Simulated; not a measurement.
## NaFeO2-type NaLuSe₂

The computed numbers are results of PBE, scalar-relativistic (no spin polarisation) in a plane-wave PAW code at 420 eV, 7×4×7 k-mesh, Gaussian smearing of 0.05 eV. The datasets are the program's generated set soft_2.

```xyz
8
Lattice="2.0345 1.1746 7.0023 -4.0689 2.3492 14.0046 0.0000 -2.3492 7.0023" Properties=species:S:1:pos:R:3 pbc="T T T"
Na    0.0000    0.0000   10.5034
Lu    0.0000    0.0000    0.0000
Se    0.0000    0.0000    5.4227
Se    0.0000    0.0000   15.5842
Na   -2.0345    1.1746   17.5057
Lu   -2.0345    1.1746    7.0023
Se   -2.0345    1.1746   12.4249
Se   -2.0345    1.1746   22.5864
```

This is a trial structure made by placing the elements on a prototype's sites, so it needn't be the stable form.

The cell above (space group R-3m at a tolerance of 0.05 Å) comes from a relaxation within its symmetry on a finer mesh. All atoms were then moved at random (spread 0.05 Å) and the cell was relaxed without symmetry.

What does it relax into?

It returns: the energy ends within 0.1 meV/atom of the undisturbed cell and space group R-3m is found again (tolerance 0.05 Å). The test covers only distortions that fit this cell.

 Spin–orbit coupling, which matters for such heavy elements, is left out.

Wall time of the runs with 8 atoms in the input, where recorded: PBE single point, 15 s; PBE cell relaxation, 3.7 min. They ran on 2 threads (processor not recorded). The times give a sense of scale, and aren't a controlled comparison. The program was a development build.
